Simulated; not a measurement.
Equation of state of sodium, hcp

Level of theory: DFT, RPBE, plane waves (420 eV) with PAW, scalar-relativistic. The PAW files were generated under PBE, with cores re-solved for the functional.

The cell is scaled uniformly from the relaxed one, with fractional coordinates and shape fixed. Energies are extrapolated to zero smearing, pressures are those at the given smearing. Magnetic state: spin not included.

```json
{"V (Å³/atom)": "34.800", "E − E₀ (meV/atom)": "15.3", "P (GPa)": "1.15"}
{"V (Å³/atom)": "36.382", "E − E₀ (meV/atom)": "6.4", "P (GPa)": "0.70"}
{"V (Å³/atom)": "37.964", "E − E₀ (meV/atom)": "1.5", "P (GPa)": "0.33"}
{"V (Å³/atom)": "39.546", "E − E₀ (meV/atom)": "0.0", "P (GPa)": "0.02"}
{"V (Å³/atom)": "41.127", "E − E₀ (meV/atom)": "1.3", "P (GPa)": "-0.24"}
{"V (Å³/atom)": "42.709", "E − E₀ (meV/atom)": "4.8", "P (GPa)": "-0.45"}
{"V (Å³/atom)": "44.291", "E − E₀ (meV/atom)": "10.3", "P (GPa)": "-0.63"}
```

(1) Fit a third-order Birch-Murnaghan equation.

## Answers

(1) V₀ = 39.57 Å³/atom, B₀ = 7.0 GPa, B₀′ = 3.7.

Timing: 7 timed runs behind this (RPBE equation of state; inputs of 2 atoms) took 1.2 to 1.9 s of wall time each (median 1.3 s), on 2 threads of Arm Neoverse V2. The hosts were shared with other jobs. The program was a development build.
